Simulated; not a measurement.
Start of a relaxation of In₃Sb₂As:

```cif
data_structure
_symmetry_space_group_name_H-M 'P 1'
_symmetry_Int_Tables_number 1
_cell_length_a 5.5809
_cell_length_b 5.5921
_cell_length_c 5.5921
_cell_angle_alpha 75.317
_cell_angle_beta 90.000
_cell_angle_gamma 90.000
_cell_volume 168.83
loop_
_atom_site_label
_atom_site_type_symbol
_atom_site_fract_x
_atom_site_fract_y
_atom_site_fract_z
_atom_site_occupancy
In1 In 0.00000 0.11250 0.59609 1
In2 In 0.00000 0.59609 0.11250 1
In3 In 0.00000 0.19316 0.19316 1
Sb1 Sb 0.50000 0.44198 0.98889 1
Sb2 Sb 0.50000 0.98889 0.44198 1
As1 As 0.50000 0.39077 0.39077 1
```

All numbers below come from DFT PBE, scalar-relativistic, plane waves, PAW. Cutoff 420 eV, Gaussian smearing, Γ-centred meshes. Cell and atoms relax first on a coarse mesh, the cell is then made exact in the group found at 0.06 to 0.08 Å, and last on a converged mesh; the steps can't lower the symmetry of their start. No spin polarisation.

A guess keeps its type if space group and coordination stay and the shape of the cell changes little (axis ratios within about 15 %, angles within 6°); the volume may change.

**Question.** Does this structure survive the relaxation?

**Answer.** It doesn't keep its type. The symmetry stays Amm2 (No. 38). The volume per atom grows by 10.6 %, from 28.1 to 31.1 Å³. The shortest distance goes from 2.18 Å (In–In) to 2.74 Å (Sb–As). Counting neighbours within 15 % of an atom's shortest distance, the start has As 2, In 1/2, Sb 1 and the end As 6, In 8, Sb 1. In detail, at the end In on a site of symmetry m is surrounded by 4 In at 3.04–3.32 Å, 2 As at 3.13 Å and 2 Sb at 3.32 Å; Sb is surrounded by 1 As at 2.74 Å, 2 Sb at 3.23–3.28 Å, 4 In at 3.26–3.32 Å and 1 As at 3.54 Å; around As lie 2 Sb at 2.74 Å, 4 In at 3.13 Å and 2 Sb at 3.54 Å; 1 more site not described.

```cif
data_structure
_symmetry_space_group_name_H-M 'Amm2'
_symmetry_Int_Tables_number 38
_cell_length_a 5.3670
_cell_length_b 6.5111
_cell_length_c 10.6823
_cell_angle_alpha 90.000
_cell_angle_beta 90.000
_cell_angle_gamma 90.000
_cell_volume 373.29
loop_
_atom_site_label
_atom_site_type_symbol
_atom_site_symmetry_multiplicity
_atom_site_Wyckoff_symbol
_atom_site_fract_x
_atom_site_fract_y
_atom_site_fract_z
_atom_site_occupancy
In1 In 4 d 0.00000 0.25508 0.88811 1
In2 In 2 a 0.00000 0.50000 0.62636 1
Sb1 Sb 4 e 0.50000 0.25219 0.20513 1
As1 As 2 b 0.50000 0.50000 0.91054 1
```

Formation energies are uncorrected and refer to the elements' standard structures at the same level.

**Question.** At what energy does it end?

**Answer.** +0.13 eV/atom. A positive value: parting into the elements would lower its energy.

The last run used a 6×6×6 mesh for its 6-atom cell and Gaussian smearing of 0.10 eV. Spin–orbit coupling, which can matter for Sb, is left out. The reference form of As is held partly by dispersion forces, which this level lacks. Symmetry constrained the relaxation, so the result can be a saddle point. Another cell of the same search, in P1, lies 159 meV/atom lower, so this cell isn't the stable form at this level.

In counts of neighbours, a slash parts the counts of unlike sites.

Cost: 4 of the runs behind this (PBE cell relaxation; inputs of 6 atoms) took 2.1 to 4.1 min of wall time each, on 1 to 4 threads of Arm Neoverse V1. Launch command of the longest: `dft run input.yaml --threads 1 --pin off --max-ram 2560MiB --backend cpu --events-out ev --progress --plain --runs-dir out`. The hosts were shared, so the times are rough. The program was a development build.
